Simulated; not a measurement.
## Polymorphs of MgBe2SeS2

Method: DFT PBE, scalar-relativistic, plane waves, PAW. Settings: cutoff 420 eV, Γ-centred meshes spaced at most about 0.3 Å⁻¹, and about 0.25 Å⁻¹ or finer for metals (2π included), Gaussian smearing. No spin polarisation.

The zero of energy is the elements' standard structures at the same level; no fitted shifts are applied.

These are static total energies at zero pressure. Only the structures computed here compete, so a lower one can exist. Weakly bound directions are ill-defined at this level, which has no dispersion term (P-4m2), and this can change margins and order among such cells. Kohn–Sham gaps at this level usually fall short of measured ones. The zero gap of P4/mmm at 17.7 Å³/atom, P6/mmm may come from the functional, which often closes small gaps. The reference forms of S and Se are held partly by dispersion forces, which this level lacks.

Invented guesses were relaxed alike, and ends that match in structure were merged. ΔE counts from the first row. Coordination counts S or Se atoms around Be and Mg (for each partner element, those within 1.25 times its shortest distance or 1.15 times the sum of covalent radii, where it is the nearest in units of that sum or under 1.3; a plus sign parts groups by distance over the sum of covalent radii; the shortest distance is added where it exceeds 1.18 times the sum of covalent radii; a slash parts the counts of unlike sites). The ends were matched against large subsets of the Crystallography Open Database and the Materials Project, so a missing match doesn't prove that a structure is unreported.

| # | reached from | type and space group | atoms | Å³/atom | coordination | ΔE (meV/atom) | gap on mesh (eV) | in databases |
| --- | --- | --- | --- | --- | --- | --- | --- | --- |
| 1 | Nd2FeSi2Ru type (P-4m2) | P-4m2 (No. 115) | 6 | 22.5 | Mg 4, Be 1+4 | 0 | 0.69 | no match |
| 2 | NdCr2Si2C type (P4/mmm) | P4/mmm (No. 123) | 6 | 17.7 | Mg 2, Be 2+4 | 503 | 0.00 | no match |
| 3 | random cell | P4/mmm (No. 123) | 6 | 28.5 | Mg 4, Be 1 | 856 | 0.00 | no match |
| 4 | LaAl2BRu2 type (P4/mmm) | P4/mmm (No. 123) | 6 | 19.8 | Mg 2, Be 4 from 2.8 Å | 985 | 0.00 | no match |
| 5 | random cell | P-6m2 (No. 187) | 6 | 16.1 | Mg 3, Be 3 from 2.7 Å/5 from 2.6 Å | 1012 | 0.00 | no match |
| 6 | random cell | P6/mmm (No. 191) | 6 | 24.4 | Mg 2, Be 3 | 1095 | 0.00 | no match |

The lowest: Space group P-4m2 (No. 115), tetragonal, a = 3.454 Å, c = 11.338 Å. Mg is surrounded by 4 Se at 2.44 Å; Be has 1 S at 2.04 Å and 4 S at 2.49 Å; Se has 4 Mg at 2.44 Å; around S lie 1 Be at 2.04 Å and 4 Be at 2.49 Å. Its energy over the elements is −0.521 eV/atom. It lies below the elements, which doesn't yet make it stable against other compounds or structures. An observed structure of this formula, if there is one, may be missing.

```xyz
6
Lattice="3.4537 0.0000 0.0000 0.0000 3.4537 0.0000 0.0000 0.0000 11.3380" Properties=species:S:1:pos:R:3 pbc="T T T"
Mg    0.0000    0.0000    0.0000
Be    1.7269    0.0000    4.8803
Be    0.0000    1.7269    6.4578
Se    1.7269    1.7269    0.0000
S     1.7269    0.0000    6.9194
S     0.0000    1.7269    4.4186
```

The second: Space group P4/mmm (No. 123), tetragonal, a = 4.315 Å, c = 5.716 Å. Around Mg lie 2 Se at 2.86 Å and 8 S at 3.38 Å; around Be lie 2 Se at 2.16 Å and 4 S at 2.57 Å; Se is surrounded by 4 Be at 2.16 Å, 2 Mg at 2.86 Å and 8 S at 3.36 Å; S is surrounded by 4 Be at 2.57 Å, 2 S at 2.79–2.92 Å, 4 Se at 3.36 Å and 4 Mg at 3.38 Å. Counting S or Se atoms around Be and Mg, the first has Mg 4, Be 1+4 and the second has Mg 2, Be 2+4. Cells relaxed within their symmetry can be saddle points.

Space group P4/mmm (No. 123). a = 4.315 Å, b = 4.315 Å, c = 5.716 Å, α = 90.00°, β = 90.00°, γ = 90.00°
```json
{"atom": "Mg", "site": "1b", "symmetry": "4/mmm", "x": "0.0000", "y": "0.0000", "z": "0.5000"}
{"atom": "Be", "site": "2f", "symmetry": "mmm.", "x": "0.0000", "y": "0.5000", "z": "0.0000"}
{"atom": "Se", "site": "1a", "symmetry": "4/mmm", "x": "0.0000", "y": "0.0000", "z": "0.0000"}
{"atom": "S", "site": "2h", "symmetry": "4mm", "x": "0.5000", "y": "0.5000", "z": "0.2442"}
```

Some structure types and database cells were kept out of the candidates from the start, so a known form may be missing.
